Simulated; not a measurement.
Bi (puckered monolayer) was relaxed with 3 functionals, cell and atoms free, the symmetry of the start kept (meshes: PBE 4×6×1, r2SCAN 6×6×1, PBEsol 6×6×1). No spin polarisation and no zero-point or thermal motion; the cell was built from a prototype and may be hypothetical.

The r2SCAN result:
```
Bi
1.0
     5.11825    0.00000    0.00000
     0.00000    4.51970    0.00000
     0.00000    0.00000   29.35979
Bi
4
Cartesian
  0.2461 0.0000 10.9767
  2.3130 2.2598 10.9767
  2.8052 2.2598 8.0233
  4.8721 0.0000 8.0233
```
The sheet repeats along a and b alone.

In-plane lattice: a = 5.118 Å, b = 4.520 Å, γ = 90.0°; thickness between the outer nuclei 2.95 Å. Around Bi lie 3 Bi at 2.99–3.06 Å.

(1) Order the functionals by the relaxed area, smallest first.
A. PBE
B. PBEsol
C. r2SCAN

(2) What lattice does PBEsol give?

(3) How does the cell change with PBE?

(4) Held at the r2SCAN cell, what mean stress does PBE find, and does its sign point to its own minimum?

## Answers

(1) B (5.52 Å²/atom), A (5.70 Å²/atom), C (5.78 Å²/atom).

(2) a = 4.873 Å, b = 4.533 Å; the area differs by -4.5 % from r2SCAN's. Bi is surrounded by 3 Bi at 2.97–3.07 Å.

(3) a = 4.926 Å, b = 4.631 Å; the area differs by -1.4 % from r2SCAN's. Bi has 3 Bi at 3.00–3.12 Å.

(4) Not in every case. PBE +0.54 N/m, and its relaxed area is -1.4 % from r2SCAN's. Compression counts positive, so a positive stress asks for a larger cell. For PBE the signs differ: the stress is read with the atoms held, and they move too when that functional relaxes the cell.
